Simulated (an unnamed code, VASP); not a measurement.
**Cross-check of Si27AsC26 (As_C) between VASP and the unnamed code**

Wanted: the spread between two codes on one cell, functional and k mesh. The structure shown is the start of the unnamed-code relaxation below; VASP solves that cell, so the two are compared at the walk's first step.

Method: plane waves, with VASP 6.6.1 beside it; r2SCAN, in the unnamed code.

## Step 1: The starting structure

The cell holds 54 atoms: 27 Si, 26 C and 1 As. Cell: a = 9.242 Å, b = 9.242 Å, c = 9.242 Å, α = 60.0°, β = 60.0°, γ = 60.0°. It derives from SiC (SiC (F-43m)). Nearest the centre at fractional (0.417, 0.417, 0.417): As54 at 0.05 Å, Si17 at 1.86 Å, Si23 at 1.92 Å, Si14 at 1.93 Å, Si15 at 1.93 Å, C38 at 3.04 Å, C42 at 3.04 Å, C41 at 3.06 Å. The cell carries charge −1.

## Step 2: unnamed code: relaxation, r2SCAN

The unnamed code runs on its PAW soft_1 files.

The two programs are compared at the cell with which this relaxation starts, whose forces are those of its first step.

input.yaml

```yaml
crystal:
  lattice:
    - [0.0, 6.53488873, 6.53488873]
    - [6.53488873, 0.0, 6.53488873]
    - [6.53488873, 6.53488873, 0.0]
  atoms:
    - { symbol: Si, position: [0.0, 0.0, 0.0] }
    - { symbol: C, position: [0.08333333, 0.08333333, 0.08333333] }
    - { symbol: Si, position: [0.0, 0.0, 0.33333333] }
    - { symbol: C, position: [0.08333333, 0.08333333, 0.41666667] }
    - { symbol: Si, position: [0.0, 0.0, 0.66666667] }
    - { symbol: C, position: [0.08333333, 0.08333333, 0.75] }
    - { symbol: Si, position: [0.0, 0.33333333, 0.0] }
    - { symbol: C, position: [0.08333333, 0.41666667, 0.08333333] }
    - { symbol: Si, position: [0.0, 0.33333333, 0.33333333] }
    - { symbol: C, position: [0.08333333, 0.41666667, 0.41666667] }
    - { symbol: Si, position: [0.0, 0.33333333, 0.66666667] }
    - { symbol: C, position: [0.08333333, 0.41666667, 0.75] }
    - { symbol: Si, position: [0.0, 0.66666667, 0.0] }
    - { symbol: C, position: [0.08333333, 0.75, 0.08333333] }
    - { symbol: Si, position: [0.0, 0.66666667, 0.33333333] }
    - { symbol: C, position: [0.08333333, 0.75, 0.41666667] }
    - { symbol: Si, position: [0.0, 0.66666667, 0.66666667] }
    - { symbol: C, position: [0.08333333, 0.75, 0.75] }
    - { symbol: Si, position: [0.33333333, 0.0, 0.0] }
    - { symbol: C, position: [0.41666667, 0.08333333, 0.08333333] }
    - { symbol: Si, position: [0.33333333, 0.0, 0.33333333] }
    - { symbol: C, position: [0.41666667, 0.08333333, 0.41666667] }
    - { symbol: Si, position: [0.33333333, 0.0, 0.66666667] }
    - { symbol: C, position: [0.41666667, 0.08333333, 0.75] }
    - { symbol: Si, position: [0.33333333, 0.33333333, 0.0] }
    - { symbol: C, position: [0.41666667, 0.41666667, 0.08333333] }
    - { symbol: Si, position: [0.33333333, 0.33333333, 0.33333333] }
    - { symbol: As, position: [0.41666667, 0.41666667, 0.41666667] }
    - { symbol: Si, position: [0.33333333, 0.33333333, 0.66666667] }
    - { symbol: C, position: [0.41666667, 0.41666667, 0.75] }
    - { symbol: Si, position: [0.33333333, 0.66666667, 0.0] }
    - { symbol: C, position: [0.41666667, 0.75, 0.08333333] }
    - { symbol: Si, position: [0.33333333, 0.66666667, 0.33333333] }
    - { symbol: C, position: [0.41666667, 0.75, 0.41666667] }
    - { symbol: Si, position: [0.33333333, 0.66666667, 0.66666667] }
    - { symbol: C, position: [0.41666667, 0.75, 0.75] }
    - { symbol: Si, position: [0.66666667, 0.0, 0.0] }
    - { symbol: C, position: [0.75, 0.08333333, 0.08333333] }
    - { symbol: Si, position: [0.66666667, 0.0, 0.33333333] }
    - { symbol: C, position: [0.75, 0.08333333, 0.41666667] }
    - { symbol: Si, position: [0.66666667, 0.0, 0.66666667] }
    - { symbol: C, position: [0.75, 0.08333333, 0.75] }
    - { symbol: Si, position: [0.66666667, 0.33333333, 0.0] }
    - { symbol: C, position: [0.75, 0.41666667, 0.08333333] }
    - { symbol: Si, position: [0.66666667, 0.33333333, 0.33333333] }
    - { symbol: C, position: [0.75, 0.41666667, 0.41666667] }
    - { symbol: Si, position: [0.66666667, 0.33333333, 0.66666667] }
    - { symbol: C, position: [0.75, 0.41666667, 0.75] }
    - { symbol: Si, position: [0.66666667, 0.66666667, 0.0] }
    - { symbol: C, position: [0.75, 0.75, 0.08333333] }
    - { symbol: Si, position: [0.66666667, 0.66666667, 0.33333333] }
    - { symbol: C, position: [0.75, 0.75, 0.41666667] }
    - { symbol: Si, position: [0.66666667, 0.66666667, 0.66666667] }
    - { symbol: C, position: [0.75, 0.75, 0.75] }
  host:
    repeats: [3, 3, 3]
    atoms:
      - { symbol: Si, position: [0.0, 0.0, 0.0] }
      - { symbol: C, position: [0.25, 0.25, 0.25] }
total_charge: -1
basis:
  ecutwfc: 500
  xc_grid: 2
hamiltonian:
  xc: r2scan
  pseudopotentials: { kind: paw, paw: { folder: soft_1 } }
kpoints:
  mp_grid: { grid: [2, 2, 2], shift: [0.5, 0.5, 0.5] }
scf:
  occupations: { method: fixed }
  max_iter: 60
output:
  forces: true
  charged_corrections:
    epsilon: 7.06
    static_epsilon: 10.43
    defect_position: [0.416667, 0.416667, 0.416667]
relax:
  f_tol: 0.02
  max_steps: 80
  random_displacement: { amplitude: 0.05, seed: 7411 }
checkpoint:
  write: "../qm1.relax.run"
  compress: false
  write_wavefunctions: true
  write_every: 100000
```

Started as:

```bash
> dft run input.yaml --threads 4 --pin off --max-ram 7536MiB --backend cpu --events-out ev --progress --plain --runs-dir out
```

Numbers of over 12 decimals in the logs are rounded to 6 here.

What it wrote:

```text
Engine: dft, aarch64-unknown-linux-gnu
Pseudopotentials: kind: paw
Pseudopotential: Si, paw, valence charge 4, recommended cutoff 500 eV (meta_gga), soft_1/Si.paw
Pseudopotential: C, paw, valence charge 4, recommended cutoff 500 eV (meta_gga), soft_1/C.paw
Pseudopotential: As, paw, valence charge 15, recommended cutoff 500 eV (meta_gga), soft_1/As.paw
Functional definition: r2SCAN
  parameter k0 = 0.174
  parameter k1 = 0.065
  parameter a1 = 4.9479
  exchange = r2scan_x(k0 = k0, k1 = k1, a1 = a1)
  correlation = r2scan_c
Crystal: 54 atoms, lattice volume = 558.142 Å³
Basis set: ecut = 500 eV, 14163 PW (Γ), exchange–correlation on 144×144×144 points (8 copies of the dense FFT grid, shifted against one another)
Bands: 168, of which v1, the nominal top of the filled ones, is band 114 counted from 1 (113 counted from 0)
Symmetry: 1 space group operations
k-points: 4 of 8 (time reversal used)
Non-local potential: Si, projectors of the file, l = 0: 2, l = 1: 2, l = 2: 1
Non-local potential: C, projectors of the file, l = 0: 2, l = 1: 2, l = 2: 1
Non-local potential: As, projectors of the file, l = 0: 2, l = 1: 2, l = 2: 3, l = 3: 1
PAW form: soft (Blöchl's): semilocal exchange-correlation on the pseudo side does not see the compensation charge
PAW frozen core: Si, regenerated for the run's functional (the file was generated under x = pbe(κ = 0.804, μ = 0.219515), c = pbe(β = 0.066725))
PAW frozen core: C, regenerated for the run's functional (the file was generated under x = pbe(κ = 0.804, μ = 0.219515), c = pbe(β = 0.066725))
PAW frozen core: As, regenerated for the run's functional (the file was generated under x = pbe(κ = 0.804, μ = 0.219515), c = pbe(β = 0.066725))
PAW one-centre angular grid: Si, 302 points (default); XC on 160 Gauss nodes
PAW one-centre angular grid: C, 302 points (default); XC on 219 of its mesh's 2255 points in the sphere
PAW one-centre angular grid: As, 590 points (default); XC on 160 Gauss nodes
Initial density: superposition of atomic densities (chi_scale 0.1, normalization cell, long waves kept (reshape's long-wave potential 0.10 eV rms))
Initial wavefunctions: pseudopotential atomic-orbital guess
Functional: x = r2scan, c = r2scan; τ floored in thin density (d = 2e-4 eV/Å³)
SCF iter   1: F=—  HF=-28681.700727 eV  |F-HF|=—  |Δ(HF+E_count)|=         —  Δρ=1.29e-1  dr2=1.13e2  dr2_τ=1.33e1  ethr=3.10e-3  ⟨swp⟩=5.0  Hψ=2333  notcnv=0  defer=205
preconditioner: auto → Resta (q_TF=auto, 2.350 Å⁻¹)  ε∞=3.9  [insulator: Δε(μ)=0.124 eV  Ē_g=13.594 eV  n_scr=112 (ndim 8)  ℏωp=23.2 eV  f_vac=0.000  ε∞_Penn≈3.9]
SCF iter   2: F=—  HF=-28654.475905 eV  |F-HF|=—  |Δ(HF+E_count)|=    2.72e1  Δρ=4.89e-2  dr2=1.22e1  dr2_τ=1.26e0  ethr=3.10e-3  ⟨swp⟩=3.5  Hψ=1524  notcnv=0  defer=199
SCF iter   3: F=—  HF=-28654.969681 eV  |F-HF|=—  |Δ(HF+E_count)|=   4.94e-1  Δρ=1.83e-2  dr2=1.21e0  dr2_τ=4.11e-2  ethr=3.10e-3  ⟨swp⟩=2.0  Hψ=1036  notcnv=0  defer=201
SCF iter   4: F=—  HF=-28655.204918 eV  |F-HF|=—  |Δ(HF+E_count)|=   2.35e-1  Δρ=1.59e-3  dr2=8.50e-3  dr2_τ=1.07e-3  ethr=5.33e-4  ⟨swp⟩=3.0  Hψ=923  notcnv=0  defer=208
SCF iter   5: F=—  HF=-28655.207513 eV  |F-HF|=—  |Δ(HF+E_count)|=   2.60e-3  Δρ=4.13e-4  dr2=8.79e-4  dr2_τ=7.38e-5  ethr=3.73e-6  ⟨swp⟩=3.0  Hψ=1143  notcnv=0  defer=208
SCF iter   6: F=—  HF=-28655.207051 eV  |F-HF|=—  |Δ(HF+E_count)|=   4.62e-4  Δρ=1.54e-4  dr2=1.20e-4  dr2_τ=5.08e-6  ethr=3.85e-7  ⟨swp⟩=2.0  Hψ=943  notcnv=0  defer=208
SCF iter   7: F=-28655.207057 eV  HF=-28655.207055 eV  |F-HF|=2.27e-6  |Δ(HF+E_count)|=   4.33e-6  Δρ=4.38e-5  dr2=8.89e-6  dr2_τ=5.24e-7  ethr=4.39e-9  ⟨swp⟩=4.0  Hψ=2842  notcnv=0
SCF 1 converged in 7 iterations: F = -28655.207057 eV  dr2 = 8.89e-6
  greatest PAW one-centre occupation: 0.999 electrons in one spin orbital (limit 2), on the As atom at site 27 (counted from 0), in its partial waves of l = 2
relax step   1: F+E_penalty+E_count = -28655.20705726 eV  Δ(F+E_penalty+E_count) = +0.000e0 eV  max|allowed force component| = 9.980e0 eV/Å  Δτ_max = 0.0000 Å  (7 SCF iters, dr2 threshold 1.00e-5 eV, accepted)
Initial density: handed on by an earlier stage of this run
Initial wavefunctions: those handed on with the density
iter 1 solved again at ethr=1.55e-4 eV; its pass at ethr=3.10e-3 eV (dr2=3.54e-1 eV) is discarded
SCF iter   1: F=—  HF=-28661.148772 eV  |F-HF|=—  |Δ(HF+E_count)|=         —  Δρ=7.92e-3  dr2=3.49e-1  dr2_τ=1.46e-1  ethr=1.55e-4  ⟨swp⟩=2.0  Hψ=2702  notcnv=0  defer=208
preconditioner: auto → Resta (q_TF=auto, 2.350 Å⁻¹)  ε∞=4.3  [insulator: Δε(μ)=0.077 eV  Ē_g=12.808 eV  n_scr=112 (ndim 8)  ℏωp=23.2 eV  f_vac=0.000  ε∞_Penn≈4.3]
SCF iter   2: F=—  HF=-28661.227390 eV  |F-HF|=—  |Δ(HF+E_count)|=   7.86e-2  Δρ=4.38e-3  dr2=7.46e-2  dr2_τ=9.90e-4  ethr=1.53e-4  ⟨swp⟩=3.0  Hψ=951  notcnv=0  defer=208
[...]
k-point 2: bands = [... 110 lower, 9.0563, 9.3663, 9.5784, 11.6918, 12.8860, 13.0368, 13.4165, 13.6029, ... 50 higher]
  k-point 3: bands = [... 110 lower, 9.0554, 9.3664, 9.5774, 11.6918, 12.8846, 13.0384, 13.4165, 13.6036, ... 50 higher]
--- Relaxed structure (7 steps of the walk, 7 accepted, 0 SCFs on fresh bases) ---
  F+E_penalty+E_count = -28662.64770064 eV   max|allowed force component| = 1.624e-2 eV/Å
  atoms:
    - { symbol: Si, position: [-0.000358049, -0.000554194, 4.1448411210527245e-6] }
    - { symbol: C, position: [0.083086, 0.082871, 0.083425] }
    - { symbol: Si, position: [-0.00012581, -0.000289435, 0.333678] }
    - { symbol: C, position: [0.082717, 0.082481, 0.417771] }
    - { symbol: Si, position: [-0.000495225, -0.000704034, 0.667277] }
    - { symbol: C, position: [0.083183, 0.082963, 0.750142] }
    - { symbol: Si, position: [-0.000120703, 0.333133, 0.000246609] }
    - { symbol: C, position: [0.082720, 0.417214, 0.083052] }
    - { symbol: Si, position: [0.00107673, 0.332224, 0.332767] }
    - { symbol: C, position: [0.077246, 0.417328, 0.417865] }
    - { symbol: Si, position: [-0.000899421, 0.332512, 0.667510] }
    - { symbol: C, position: [0.078276, 0.416864, 0.754153] }
    - { symbol: Si, position: [-0.000506323, 0.666707, -0.000149124] }
    - { symbol: C, position: [0.083226, 0.749549, 0.083521] }
    - { symbol: Si, position: [-0.00088347, 0.666953, 0.333081] }
    - { symbol: C, position: [0.078250, 0.753588, 0.417446] }
    - { symbol: Si, position: [-0.000698684, 0.666815, 0.667364] }
    - { symbol: C, position: [0.083332, 0.749560, 0.750124] }
    - { symbol: Si, position: [0.333387, -0.000341879, 0.00020416] }
    - { symbol: C, position: [0.417406, 0.082508, 0.083084] }
    - { symbol: Si, position: [0.332476, 0.000847801, 0.332813] }
    - { symbol: C, position: [0.417543, 0.077056, 0.417850] }
    - { symbol: Si, position: [0.332746, -0.0011337, 0.667511] }
    - { symbol: C, position: [0.417065, 0.078050, 0.754177] }
    - { symbol: Si, position: [0.332491, 0.332271, 0.00138819] }
    - { symbol: C, position: [0.417512, 0.417287, 0.077587] }
    - { symbol: Si, position: [0.319086, 0.318909, 0.319454] }
    - { symbol: As, position: [0.415990, 0.415617, 0.416150] }
    - { symbol: Si, position: [0.320298, 0.320093, 0.705429] }
    - { symbol: C, position: [0.417054, 0.416831, 0.754310] }
    - { symbol: Si, position: [0.332770, 0.666971, -0.000605219] }
    - { symbol: C, position: [0.417075, 0.753654, 0.078570] }
    - { symbol: Si, position: [0.320273, 0.704993, 0.320615] }
    - { symbol: C, position: [0.417080, 0.753759, 0.417391] }
    - { symbol: Si, position: [0.333245, 0.666583, 0.667101] }
    - { symbol: C, position: [0.416120, 0.749853, 0.750420] }
    - { symbol: Si, position: [0.666899, -0.000710011, -0.000148023] }
    - { symbol: C, position: [0.749735, 0.083023, 0.083546] }
    - { symbol: Si, position: [0.667198, -0.0011252, 0.333102] }
    - { symbol: C, position: [0.753806, 0.077986, 0.417478] }
    - { symbol: Si, position: [0.667051, -0.000948816, 0.667371] }
    - { symbol: C, position: [0.749765, 0.083127, 0.750107] }
    - { symbol: Si, position: [0.667203, 0.332561, -0.000611043] }
    - { symbol: C, position: [0.753854, 0.416909, 0.078517] }
    - { symbol: Si, position: [0.705475, 0.319974, 0.320544] }
    - { symbol: C, position: [0.753972, 0.416891, 0.417433] }
    - { symbol: Si, position: [0.666829, 0.333023, 0.667079] }
    - { symbol: C, position: [0.750080, 0.415901, 0.750411] }
    - { symbol: Si, position: [0.667056, 0.666838, -0.000436474] }
    - { symbol: C, position: [0.749734, 0.749522, 0.083697] }
    - { symbol: Si, position: [0.666811, 0.666538, 0.333583] }
    - { symbol: C, position: [0.750084, 0.749863, 0.416456] }
    - { symbol: Si, position: [0.666305, 0.666088, 0.666653] }
    - { symbol: C, position: [0.749779, 0.749566, 0.750110] }
```

Elapsed: 2.9 min, on 4 threads of Arm Neoverse V1, shared host; peak memory 2.9 GiB.

Reading the cycles: dr2 is the Hartree energy of the density residual (eV), the measure of convergence; HF is the Harris–Foulkes estimate of the energy, which meets the free energy F at convergence.

[end of part 1 of 2]

[Lines on the potential files, build, host, timing and source positions are cut from VASP's logs without a mark.]

[Logs are printed without paths, hosts, clocks, repeated set-up lines and the standing remarks that a program may print on its own settings, such as how far it seeks lower states.]

[Hosts, paths, dates, database ids (printed as entryN), source tags and the programs' standing remarks are cut or masked in the printed files.]

[VASP runs that did not converge can be left out without a line of their own.]
